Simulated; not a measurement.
# Sr, hcp: geometry optimisation

Theory: DFT, r2SCAN, plane waves (500 eV) with PAW, scalar-relativistic. The PAW files were generated under PBE, with cores re-solved for the functional.

k-point mesh 9×9×5, Fermi-Dirac smearing 0.1 eV, no spin polarisation. Cell and atoms relax.

Starting structure:

```yaml
crystal:
  lattice:
    - [4.3025266259, 0.0, 0.0]
    - [-2.1512633129, 3.7260973585, 0.0]
    - [0.0, 0.0, 7.0260259801]
  atoms:
    - { symbol: Sr, position: [0.3333333333, 0.6666666667, 0.25] }
    - { symbol: Sr, position: [0.6666666667, 0.3333333333, 0.75] }
hamiltonian:
  xc: r2scan
  pseudopotentials:
    kind: paw
    paw:
      Sr: "pseudopotentials/Sr.paw"
basis:
  ecutwfc: 500
  fft_grid_basis: typed
kpoints:
  mp_grid: { grid: [9, 9, 5], shift: [0, 0, 0] }
magnetization:
  spin_polarized: false
scf:
  occupations: { method: fermi_dirac, width: 0.1 }
relax:
  max_steps: 60
  f_tol: 0.01
  cell: {}
```

Question: The pressure at the start is 0.2 GPa. By how much does the volume change?

Answer: From 56.32 to 57.21 Å³ per atom, 1.6 %. The final cell has a = 4.313 Å, c = 7.102 Å (c/a = 1.646).

Question: How much energy does the relaxation gain?

Answer: 0.8 meV per atom.

Path of the relaxation (the plane waves are chosen anew near the end, which can shift the energy a little):

```
step  E − E(final) (meV/atom)  V (Å³/atom)  P (GPa)  max force (eV/Å)
   0                     0.76       56.319     0.20             0.000
   1                     0.32       56.661     0.12             0.000
   2                     0.08       57.213     0.00             0.000
   3                     0.00       57.213     0.00             0.000
```

Timing: the r2SCAN relaxation behind this (2 atoms in its input) took 49 s of wall time on one thread of Intel Xeon Platinum 8259CL (Skylake/Cascade Lake). Launch command: `dft run input.yaml --threads 1 --pin off --max-ram 3584MiB --backend cpu --events-out ev --progress --plain --runs-dir out`. The host was shared, so the time is rough. The program was a development build.
